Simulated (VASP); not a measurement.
# BP in VASP: single point with PBEsol+D4

Aim: the single point of BP with PBEsol+D4.

Program: VASP 6.6.1. These are calculated values, not measurements. Logs are shortened: lines on timing, memory, paths and dates and some standing lists are left out, and cuts for length are marked.

### Step 1. The slab as given

The cell holds a slab with vacuum, 2 atoms: a = 3.193 Å, b = 3.193 Å, c = 21.400 Å, α = 90.00°, β = 90.00°, γ = 120.00°.

The cell was built by a generator and needn't be a form met in nature.

### Step 2. Single point, PBEsol+D4

The input, INCAR:

```
SYSTEM = BP
  PREC = Accurate
  ENCUT = 520
  EDIFF = 1E-6
  ISMEAR = 0
  SIGMA = 0.04
  LREAL = .False.
  LASPH = .True.
  NELM = 100
  ALGO = Normal
  ISIF = 2
  LWAVE = .False.
  LCHARG = .False.
  LDIPOL = .True.
  IDIPOL = 3
  DIPOL = 0.5 0.5 0.650
  GGA = PS
  IVDW = 13
  NBANDS = 11
```

The input, KPOINTS:

```
regular mesh
0
Gamma
  12 12 1
  0 0 0
```

The input, POSCAR:

```
BP
1.0
    3.1925110286      0.0000000000      0.0000000000
   -1.5962555143      2.7647956526      0.0000000000
    0.0000000000      0.0000000000     21.4000000000
B P
1 1
Direct
    0.0000000000      0.0000000000      0.6497190073
    0.3333333333      0.6666666667      0.6493965925
```

Potentials or basis: VASP PAW PBE potentials, release 64 (B, P).

Started as:

```console
cat potpaw_PBE.64/B/POTCAR potpaw_PBE.64/P/POTCAR > POTCAR
mpirun -np 1 vasp_std > vasp.out
```

OUTCAR:

```text
SYSTEM = BP
   PREC = Accurate
   ENCUT = 520
   EDIFF = 1E-6
   ISMEAR = 0
   LREAL = .False.
   LASPH = .True.
   NELM = 100
   ISIF = 2
   GGA = PS
   IVDW = 13

 ion  position               nearest neighbor table
   1  0.000  0.000  0.650-   2 1.84   2 1.84   2 1.84
   2  0.333  0.667  0.649-   1 1.84   1 1.84   1 1.84

  LATTYP: Found a hexagonal cell.
 ALAT       =     3.1925110286
 C/A-ratio  =     6.7031874936

  Lattice vectors:

 A1 = (   3.1925110286,   0.0000000000,   0.0000000000)
 A2 = (  -1.5962555143,   2.7647956526,   0.0000000000)
 A3 = (   0.0000000000,   0.0000000000,  21.4000000000)

Analysis of symmetry for initial positions (statically):
=====================================================================
 Subroutine PRICEL returns:
 Original cell was already a primitive cell.

 Routine SETGRP: Setting up the symmetry group for a
 hexagonal supercell.

 Subroutine GETGRP returns: Found  6 space group operations
 (whereof  6 operations were pure point group operations)
 out of a pool of 24 trial point group operations.

The static configuration has the point symmetry C_3v.

Analysis of symmetry for dynamics (positions and initial velocities):
=====================================================================
 Subroutine PRICEL returns:
 Original cell was already a primitive cell.

 Routine SETGRP: Setting up the symmetry group for a
 hexagonal supercell.

 Subroutine GETGRP returns: Found  6 space group operations
 (whereof  6 operations were pure point group operations)
 out of a pool of 24 trial point group operations.

The dynamic configuration has the point symmetry C_3v.

 Subroutine INISYM returns: Found  6 space group operations
 (whereof  6 operations are pure point group operations),
 and found     1 'primitive' translations

----------------------------------------------------------------------------------------

                                     Primitive cell

  volume of cell :     188.8901

  direct lattice vectors                    reciprocal lattice vectors
     3.192511029  0.000000000  0.000000000     0.313233060  0.180845192  0.000000000
    -1.596255514  2.764795653  0.000000000     0.000000000  0.361690384  0.000000000
     0.000000000  0.000000000 21.400000000     0.000000000  0.000000000  0.046728972

  length of vectors
     3.192511029  3.192511029 21.400000000     0.361690384  0.361690384  0.046728972

  position of ions in fractional coordinates (direct lattice)
     0.000000000  0.000000000  0.649719007
     0.333333333  0.666666667  0.649396592

  ion indices of the primitive-cell ions
   primitive index   ion index
                 1           1
                 2           2

----------------------------------------------------------------------------------------

 KPOINTS: regular mesh

Automatic generation of k-mesh.
 Grid dimensions read from file:
 generate k-points for:   12   12    1

 Generating k-lattice:

  Cartesian coordinates                     Fractional coordinates (reciprocal lattice)
     0.026102755  0.015070433  0.000000000     0.083333333  0.000000000  0.000000000
     0.000000000  0.030140865  0.000000000     0.000000000  0.083333333  0.000000000
     0.000000000  0.000000000  0.046728972     0.000000000  0.000000000  1.000000000

  Length of vectors
     0.030140865  0.030140865  0.046728972

  Shift w.r.t. Gamma in fractional coordinates (k-lattice)
     0.000000000  0.000000000  0.000000000

 Subroutine IBZKPT returns following result:
 ===========================================

 Found     19 irreducible k-points:

 Following reciprocal coordinates:
            Coordinates               Weight
  0.000000  0.000000  0.000000      1.000000
  0.083333  0.000000  0.000000      6.000000
  0.166667  0.000000  0.000000      6.000000
  0.250000  0.000000  0.000000      6.000000
  0.333333  0.000000  0.000000      6.000000
  0.416667  0.000000  0.000000      6.000000
[... 11 lines left out ...]
  0.333333  0.250000  0.000000     12.000000
  0.333333  0.333333  0.000000      2.000000
   k-points           NKPTS =     19   k-points in BZ     NKDIM =     19   number of bands    NBANDS=     11
   number of dos      NEDOS =    301   number of ions     NIONS =      2
   total plane-waves  NPLWV =  92160
   dimension x,y,z NGX =    24 NGY =   24 NGZ =  160
   dimension x,y,z NGXF=    48 NGYF=   48 NGZF=  320
   ions per type =               1   1
   NGX,Y,Z   is equivalent  to a cutoff of  12.50, 12.50, 12.43 a.u.
   NGXF,Y,Z  is equivalent  to a cutoff of  25.00, 25.00, 24.86 a.u.
 SYSTEM =  BP
   PREC   = accura    normal or accurate (medium, high low for compatibility)
   ISTART =      0    job   : 0-new  1-cont  2-samecut
   ICHARG =      2    charge: 1-file 2-atom 10-const
   ISPIN  =      1    spin polarized calculation?
   LNONCOLLINEAR =      F non collinear calculations
   LSORBIT =      F    spin-orbit coupling
   LASPH  =      T    aspherical Exc in radial PAW
   ENCUT  =  520.0 eV  38.22 Ry    6.18 a.u.   5.94  5.94 39.79*2*pi/ulx,y,z
   NELM   =    100;   NELMIN=  2; NELMDL= -5     # of ELM steps
   EDIFF  = 0.1E-05   stopping-criterion for ELM
   LREAL  =      F    real-space projection
   EDIFFG = 0.1E-04   stopping-criterion for IOM
   NSW    =      0    number of steps for IOM
   IBRION =     -1    ionic relax: 0-MD 1-quasi-New 2-CG
   NFREE  =      0    steps in history (QN), initial steepest desc. (CG)
   ISIF   =      2    stress and relaxation
   ISYM   =      2    0-nonsym 1-usesym 2-fastsym
   POTIM  = 0.5000    time-step for ionic-motion
   TEBEG  =    0.0;   TEEND  =   0.0 temperature during run
   PSTRESS=    0.0 pullay stress
   NELECT =       8.0000    total number of electrons
   NUPDOWN=      -1.0000    fix difference up-down
   EMIN   =  10.00;   EMAX   =-10.00  energy-range for DOS
   EFERMI =   0.00;   METHOD = LEGACY
   ISMEAR =     0;   SIGMA  =   0.04  broadening in eV -4-tet -1-fermi 0-gaus
   EFERMI_NEDOS =   21; number of points for ismear=-14 and -15
   IALGO  =     38    algorithm
   IMIX   =      4    mixing-type and parameters
     AMIX     =   0.40;   BMIX     =  1.00
     AMIX_MAG =   1.60;   BMIX_MAG =  1.00
  volume/ion in A,a.u.               =      94.45       637.35
  Fermi-wavevector in a.u.,A,eV,Ry     =   0.570648  1.078369  4.430592  0.325639
  Thomas-Fermi vector in A             =   1.610787
   LORBIT       =      0    0 simple, 1 ext, 2 COOP (PROOUT), +10 PAW based schemes
   GGA     = PS    functional components
   LHFCALC =     F    Hartree Fock is set to
   AEXX    =    0.0000 exact exchange contribution
   IVDW    =    13    specifies the selected vdW correction
   LEPSILON=     F    determine dielectric tensor
   LRPA    =     F    only Hartree local field effects (RPA)
 non-spin polarized calculation
 Gauss-broadening in eV      SIGMA  =   0.04
  energy-cutoff  :      520.00
  volume of cell :      188.89
 maximum number of plane-waves:      5136
 NGX is ok and might be reduce to    24
   NGX = 11   NGY = 11   NGZ = 79

 number of electron       8.0000001 magnetization

 dipolmoment           0.000000      0.000000      0.000184 electrons x Angstroem

 Free energy of the ion-electron system (eV)
  ---------------------------------------------------
  ext. energy  EPLUGINS =         0.00000000
  ---------------------------------------------------
  free energy    TOTEN  =       -12.71089464 eV

  energy without entropy =      -12.71089464  energy(sigma->0) =      -12.71089464

 E-fermi :  -3.4370     XC(G=0):  -2.0205

 val. band max:       -3.6366329035   @ k =   0.3333   0.3333   0.0000
 cond. band min:      -2.7744636227   @ k =   0.3333   0.3333   0.0000
 fundamental gap:      0.8621692808
 Fermi energy:        -3.4369817749

 k-point     1 :       0.0000    0.0000    0.0000
  band No.  band energies     occupation
      1     -17.4035      2.00000
      2      -7.8856      2.00000
      3      -5.2444      2.00000
      4      -5.2444      2.00000
      5       0.1796      0.00000
      6       1.0556      0.00000
      7       1.0556      0.00000
      8       1.3544      0.00000
      9       1.5645      0.00000
     10       2.2083      0.00000
     11       2.4617      0.00000

 k-point     2 :       0.0833    0.0000    0.0000
  band No.  band energies     occupation
      1     -17.2963      2.00000
      2      -7.7690      2.00000
      3      -5.7841      2.00000
      4      -5.4553      2.00000
      5       0.2963      0.00000
      6       0.8760      0.00000
      7       1.4882      0.00000
      8       1.4962      0.00000
      9       1.7061      0.00000
     10       2.5954      0.00000
     11       2.6204      0.00000

 k-point     3 :       0.1667    0.0000    0.0000
  band No.  band energies     occupation
      1     -16.9773      2.00000
      2      -7.4219      2.00000
      3      -7.0591      2.00000
      4      -5.9407      2.00000
      5       0.3552      0.00000
      6       0.7834      0.00000
      7       1.8869      0.00000
      8       2.1170      0.00000
      9       2.6653      0.00000
     10       2.9808      0.00000
     11       3.1857      0.00000
[... 197 lines left out ...]
 k-point    18 :       0.3333    0.2500    0.0000
  band No.  band energies     occupation
      1     -14.1584      2.00000
      2     -11.4840      2.00000
      3      -9.5576      2.00000
      4      -4.1523      2.00000
      5      -2.3027      0.00000
      6       2.9051      0.00000
      7       3.0343      0.00000
      8       4.4623      0.00000
      9       5.5742      0.00000
     10       6.4487      0.00000
     11       6.6078      0.00000

 k-point    19 :       0.3333    0.3333    0.0000
  band No.  band energies     occupation
      1     -13.8943      2.00000
      2     -11.5416      2.00000
      3     -10.0119      2.00000
      4      -3.6366      2.00000
      5      -2.7745      0.00000
      6       2.6626      0.00000
      7       3.7604      0.00000
      8       4.8474      0.00000
      9       6.0989      0.00000
     10       7.1558      0.00000
     11       7.2623      0.00000

------------------------ aborting loop because EDIFF is reached ----------------------------------------

 vacuum level on the upper side and lower side of the slab       (xc-potential included)        -0.105        -0.108

  DFT-D4 for vdW energy calculation

  Edisp (eV):   -0.13972

  FORCE on cell =-STRESS in cart. coord.  units (eV):
  Direction    XX          YY          ZZ          XY          YZ          ZX
  --------------------------------------------------------------------------------------
  -------------------------------------------------------------------------------------
  Total       0.11437     0.11437    -0.00997    -0.00000     0.00000    -0.00000
  in kB       0.97013     0.97013    -0.08459    -0.00000     0.00000    -0.00000
  external pressure =        0.62 kB  Pullay stress =        0.00 kB

 VOLUME and BASIS-vectors are now :
 -----------------------------------------------------------------------------
  energy-cutoff  :      520.00
  volume of cell :      188.89
      direct lattice vectors                 reciprocal lattice vectors
     3.192511029  0.000000000  0.000000000     0.313233060  0.180845192  0.000000000
    -1.596255514  2.764795653  0.000000000     0.000000000  0.361690384  0.000000000
     0.000000000  0.000000000 21.400000000     0.000000000  0.000000000  0.046728972

 POSITION                                       TOTAL-FORCE (eV/Angst)
 -----------------------------------------------------------------------------------
      0.00000      0.00000     13.90399        -0.000000      0.000000     -0.018130
     -0.00000      1.84320     13.89709         0.000000      0.000000      0.018130
 -----------------------------------------------------------------------------------
    total drift:                               -0.000000      0.000000     -0.000110

  FREE ENERGIE OF THE ION-ELECTRON SYSTEM (eV)
  ---------------------------------------------------
  free  energy   TOTEN  =       -12.8506102749 eV

  energy  without entropy=      -12.8506102749  energy(sigma->0) =      -12.85061027

 vacuum level on the upper side and lower side of the slab         1.396         1.388
```

Run time: 21 s. Hardware: 1 thread of Intel Xeon 6975P-C (Granite Rapids), shared host; peak memory 0.3 GiB.

What came out:

| Quantity | Value |
| --- | --- |
| Free energy | -12.8506 eV |
| Largest force | 0.018 eV/Å |
| Band gap on the k mesh | 0.86 eV, direct |
| Dispersion energy per atom | -0.070 eV |

Forces on the atoms (eV/Å):
```
B    0.000  0.000 -0.018
P    0.000  0.000  0.018
```

Caveat: the PAW data sets were made with another functional, which shifts forces and pressure a little.
